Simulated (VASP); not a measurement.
Set up this calculation in VASP 6.6.1, as the native input.

```yaml
Task: band structure
Functional: HSE06
Potentials_or_basis: VASP PAW PBE potentials, release 64 (Al, P)
Cutoff: 520 eV
k_mesh: 5 × 4 × 5
Occupations: gaussian, width 0.02 eV
Spin: no spin polarisation
Grid_for_exact_exchange_PRECFOCK: Normal
Screening_parameter: 0.2 1/A
Further_INCAR_settings: ALGO = Normal; EDIFF = 1e-07
```

AlP:

```
Al P
1.0
     3.86997    0.00000    0.00000
     0.00000    5.47297    0.00000
     0.00000    0.00000    3.94133
Al P
2 2
Direct
  0.00000 0.00000 0.00000
  0.50000 0.50000 0.50000
  0.00000 0.25000 0.50000
  0.50000 0.75000 0.00000
```

The cell was built by a generator and isn't the measured one.

One way to write it, as run:

POSCAR

```
AlP                                     
1.0
    3.8699723759      0.0000000000      0.0000000000
    0.0000000000      5.4729674200      0.0000000000
    0.0000000000      0.0000000000      3.9413283394
  Al              P             
     2     2
Direct
     1.0000000000000000    0.0000000000000000    0.0000000000000000
     0.5000000000000000    0.5000000000000000    0.5000000000000000
     0.0000000000000000    0.2500000000000000    0.5000000000000000
     0.5000000000000000    0.7500000000000000    1.0000000000000000
```

INCAR.step1

```
PREC     = Accurate       # precision mode
ENCUT    = 520            # plane-wave cutoff, eV
EDIFF    = 1E-5           # SCF threshold, eV
ISMEAR   = 0              # smearing method
SIGMA    = 0.02           # smearing width, eV
LREAL    = False          # projectors in reciprocal space
LASPH    = True           # aspherical terms in the spheres
NELM     = 60             # most SCF steps
ALGO     = Normal         # electronic algorithm
ISIF     = 2              # what is computed and relaxed
LWAVE    = True           # write WAVECAR
LCHARG   = False          # write CHGCAR
GGA      = PE             # functional
KPAR     = 4
```

INCAR.step2

```
PREC     = Accurate       # precision mode
ENCUT    = 520            # plane-wave cutoff, eV
EDIFF    = 1E-7           # SCF threshold, eV
ISMEAR   = 0              # smearing method
SIGMA    = 0.02           # smearing width, eV
LREAL    = False          # projectors in reciprocal space
LASPH    = True           # aspherical terms in the spheres
NELM     = 60             # most SCF steps
ALGO     = Normal         # electronic algorithm
ISIF     = 2              # what is computed and relaxed
LWAVE    = False          # write WAVECAR
LCHARG   = False          # write CHGCAR
GGA      = PE             # functional
LHFCALC  = True           # exact exchange
HFSCREEN = 0.2            # screening, 1/A
PRECFOCK = Normal       
ISTART   = 1            
KPAR     = 4
```

KPOINTS

```
Automatic mesh
0
Gamma
  5 4 5
```

KPOINTS_OPT

```
path GXMGZRAZ,XR,MA
10
line-mode
reciprocal
 0.0000000000  0.0000000000  0.0000000000  G
 0.0000000000  0.0000000000 -0.5000000000  X

 0.0000000000  0.0000000000 -0.5000000000  X
-0.5000000000  0.0000000000 -0.5000000000  M

-0.5000000000  0.0000000000 -0.5000000000  M
 0.0000000000  0.0000000000  0.0000000000  G

 0.0000000000  0.0000000000  0.0000000000  G
 0.0000000000 -0.5000000000  0.0000000000  Z

 0.0000000000 -0.5000000000  0.0000000000  Z
 0.0000000000 -0.5000000000 -0.5000000000  R

 0.0000000000 -0.5000000000 -0.5000000000  R
-0.5000000000 -0.5000000000 -0.5000000000  A

-0.5000000000 -0.5000000000 -0.5000000000  A
 0.0000000000 -0.5000000000  0.0000000000  Z

 0.0000000000  0.0000000000 -0.5000000000  X
 0.0000000000 -0.5000000000 -0.5000000000  R

-0.5000000000  0.0000000000 -0.5000000000  M
-0.5000000000 -0.5000000000 -0.5000000000  A
```

Potentials or basis: VASP PAW PBE potentials, release 64 (Al, P).

Launch:

```sh
$ cat potpaw_PBE.64/Al/POTCAR potpaw_PBE.64/P/POTCAR > POTCAR
$ cp INCAR.step1 INCAR
$ mpirun -np 4 vasp_std > vasp.out
$ cp INCAR.step2 INCAR
$ mpirun -np 4 vasp_std > vasp.out
```

Results of the run:

| Property | Result |
| --- | --- |
| Pressure | -1.7 GPa |
| Largest force | 0.136 eV/Å |
| Band gap on the k mesh | 2.26 eV |
| Band gap along the path | 2.26 eV |

Caveat: the PAW data sets were made with another functional, which shifts forces and pressure a little.

It took 12 min on 4 MPI ranks on Intel(R) Xeon(R) 6975P-C (Granite Rapids), with other jobs on the host, peak memory 0.37 GiB a rank.
